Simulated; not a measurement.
Trial structures of Si₂Ge₃: starts and ends

All numbers below come from DFT PBE, scalar-relativistic, plane waves, PAW. All cells share a 420 eV cutoff and Γ-centred k meshes spaced about 0.3 Å⁻¹ or finer (0.25 for metals, 2π included). No spin polarisation in the final relaxations.

Each guess was relaxed in cell and atoms at zero pressure, within the symmetry of its start. All energies are static (0 K, no zero-point motion). Coordination counts Ge atoms around Si (those within 1.25 times the shortest such distance or 1.15 times the sum of covalent radii, 1.27 where that leaves under three; a plus sign parts nearer from farther groups; the shortest distance is added where it exceeds 1.18 times the sum of covalent radii; a slash parts the counts of unlike sites).

```json
{"guess": "1", "made from": "a cell proposed by chemical analogy", "start group": "Imma", "V start (Å³/atom)": "21.5", "end group": "Imma", "V end (Å³/atom)": "22.4", "coordination at the end": "Si 2/4+4 from 3.9 Å", "gap on mesh (eV)": "0.29", "E over the lowest end (meV/atom)": "0"}
{"guess": "2", "made from": "a cell proposed by chemical analogy", "start group": "R-3m", "V start (Å³/atom)": "21.5", "end group": "R-3m", "V end (Å³/atom)": "22.4", "coordination at the end": "Si 1/3+3 from 3.9 Å", "gap on mesh (eV)": "0.32", "E over the lowest end (meV/atom)": "3"}
{"guess": "3", "made from": "a cell proposed by chemical analogy", "start group": "R-3m", "V start (Å³/atom)": "21.5", "end group": "?", "V end (Å³/atom)": "?", "coordination at the end": "?", "gap on mesh (eV)": "?", "E over the lowest end (meV/atom)": "?"}
{"guess": "4", "made from": "a cell proposed by chemical analogy", "start group": "I-4", "V start (Å³/atom)": "21.5", "end group": "I-4", "V end (Å³/atom)": "22.3", "coordination at the end": "Si 4", "gap on mesh (eV)": "0.61", "E over the lowest end (meV/atom)": "6"}
```

Guess 3 as it starts:

```cif
data_structure
_symmetry_space_group_name_H-M 'P 1'
_symmetry_Int_Tables_number 1
_cell_length_a 16.2261
_cell_length_b 16.2261
_cell_length_c 16.2261
_cell_angle_alpha 13.911
_cell_angle_beta 13.911
_cell_angle_gamma 13.911
_cell_volume 214.90
loop_
_atom_site_label
_atom_site_type_symbol
_atom_site_fract_x
_atom_site_fract_y
_atom_site_fract_z
_atom_site_occupancy
Si1 Si 0.57500 0.57500 0.57500 1
Si2 Si 0.22500 0.22500 0.22500 1
Si3 Si 0.42500 0.42500 0.42500 1
Si4 Si 0.77500 0.77500 0.77500 1
Ge1 Ge 0.17500 0.17500 0.17500 1
Ge2 Ge 0.82500 0.82500 0.82500 1
Ge3 Ge 0.97500 0.97500 0.97500 1
Ge4 Ge 0.62500 0.62500 0.62500 1
Ge5 Ge 0.02500 0.02500 0.02500 1
Ge6 Ge 0.37500 0.37500 0.37500 1
```

Task: Predict the end of this guess and its energy over the lowest end.

Result: It ends in Si and Ge ordered on diamond sites, space group R-3m (No. 166), with a = 3.983 Å, c = 48.818 Å, 22.4 Å³/atom and a gap of 0.27 eV. It lies 5 meV/atom over the lowest end, within the noise of guess 2 and within the noise of guess 4. Counting Ge atoms around Si, this end has Si 1 and the lowest (guess 1) has Si 2/4+4 from 3.9 Å.

```
Si Ge
1.0
     1.99129    1.14967   16.27267
    -1.99129    1.14967   16.27267
     0.00000   -2.29935   16.27267
Si Ge
4 6
Direct
  0.57378 0.57378 0.57378
  0.22527 0.22527 0.22527
  0.42622 0.42622 0.42622
  0.77473 0.77473 0.77473
  0.17556 0.17556 0.17556
  0.82444 0.82444 0.82444
  0.97459 0.97459 0.97459
  0.62354 0.62354 0.62354
  0.02541 0.02541 0.02541
  0.37646 0.37646 0.37646
```

Formation energies are uncorrected and refer to the elements' standard structures at the same level.

Task: Is the lowest end bound against the elements?

Result: Too close to call: its formation energy is +0.013 eV/atom. The formation energy is too near zero to say whether this cell lies below the elements.

Kohn–Sham gaps at this level usually fall short of measured ones. Cells relaxed within their symmetry can be saddle points. A lower structure may well exist outside this small set. Some candidate types were left out of the draw beforehand, so a known form may be missing.

All four arrangements keep the tetrahedral diamond network and lie within 6 meV/atom of one another, so the energy depends little on which sites Si and Ge occupy. The two elements share a valence shell configuration and differ little in electronegativity, so a Si–Ge bond gains almost no ionic stabilisation over the mean of Si–Si and Ge–Ge. Accordingly, the I-4 cell, where Si has only Ge neighbours, is no lower than the layered end of guess 3. In that end, Si and Ge bilayers share one in-plane lattice: the stretched Si bilayers flatten and the compressed Ge bilayers buckle more, which relieves part of the size mismatch.

Such weak ordering energies fit the known random solid solution, which configurational entropy favours at growth temperatures. The gap is more sensitive to order, at 0.61 eV in I-4 against 0.27 to 0.32 eV in the others, probably because each superlattice folds and mixes the conduction valleys differently. Whether any of these gaps is direct remains open.

Time and hardware: 8 of the runs behind this (PBE cell relaxation; inputs of 10 atoms) took 24 s to 6.7 min of wall time each (median 83 s), on one thread of Intel Xeon 6975P-C (Granite Rapids). Launch command: `dft run input.yaml --threads 1 --pin off --max-ram 2560MiB --backend cpu --events-out ev --progress --plain --runs-dir out`. The hosts were shared, so the times are rough. The program was a development build.
